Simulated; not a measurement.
Level of theory: DFT PBE, scalar-relativistic, plane waves, PAW. All cells share a 420 eV cutoff and Γ-centred k meshes spaced about 0.3 Å⁻¹ or finer (0.25 for metals, 2π included). No spin polarisation.

Relaxed forms of BeS₂:

Cell 1.

Space group P-42_1m (No. 113). a = 4.676 Å, b = 4.676 Å, c = 5.891 Å, α = 90.00°, β = 90.00°, γ = 90.00°
```json
{"atom": "Be", "site": "2a", "symmetry": "-4..", "x": "0.0000", "y": "0.0000", "z": "0.0000"}
{"atom": "S", "site": "4e", "symmetry": "..m", "x": "0.8401", "y": "0.3401", "z": "0.1959"}
```

Cell 2.

Space group Ibam (No. 72). a = 3.862 Å, b = 8.906 Å, c = 5.921 Å, α = 90.00°, β = 90.00°, γ = 90.00°
| atom | site | symmetry | x | y | z |
| --- | --- | --- | --- | --- | --- |
| Be | 4a | 222 | 0.5000 | 0.5000 | 0.7500 |
| S | 8j | ..m | 0.3347 | 0.0979 | 0.0000 |

Q: Order them by Kohn–Sham gap, widest first, and say which is lowest in energy.

A: Gaps on the mesh: 2.41 eV for cell 1, 1.62 eV for cell 2. Lowest in energy is cell 1; cell 2 lies 149 meV/atom higher. The lowest form also has the widest gap. Counting S atoms around Be (those within 1.25 times the shortest such distance or 1.15 times the sum of covalent radii): cell 1 (P-42_1m, 21.5 Å³/atom) has Be 4 and S–S pairs (shortest 2.11 Å); cell 2 (Ibam, 17.0 Å³/atom) has Be 4 and S–S pairs (shortest 2.16 Å).

Gaps are read on each cell's k mesh and can be smaller between its points; Kohn–Sham gaps at this level usually fall short of measured ones. Weakly bound directions are ill-defined at this level, which has no dispersion term (P-42_1m, Ibam), and this can change margins and order among such cells. With atoms moved at random, cell 1 came back. Cell 2 had no clear such test and can be a saddle point. Some candidate types were left out of the draw beforehand, so a known form may be missing.

Wall time of the runs, where recorded: PBE cell relaxation (2 runs, 6 atoms), 49 to 80 s each on one thread; PBE phonon run, 2.3 min on 3 threads. They ran on Intel Xeon at 2.7 GHz. Launch command of the longest: `dft run input.yaml --threads 3 --pin off --max-ram 7680MiB --backend cpu --events-out ev --progress --plain --runs-dir out`. This isn't a like-for-like benchmark. The hosts were shared with other jobs. The program was a development build.
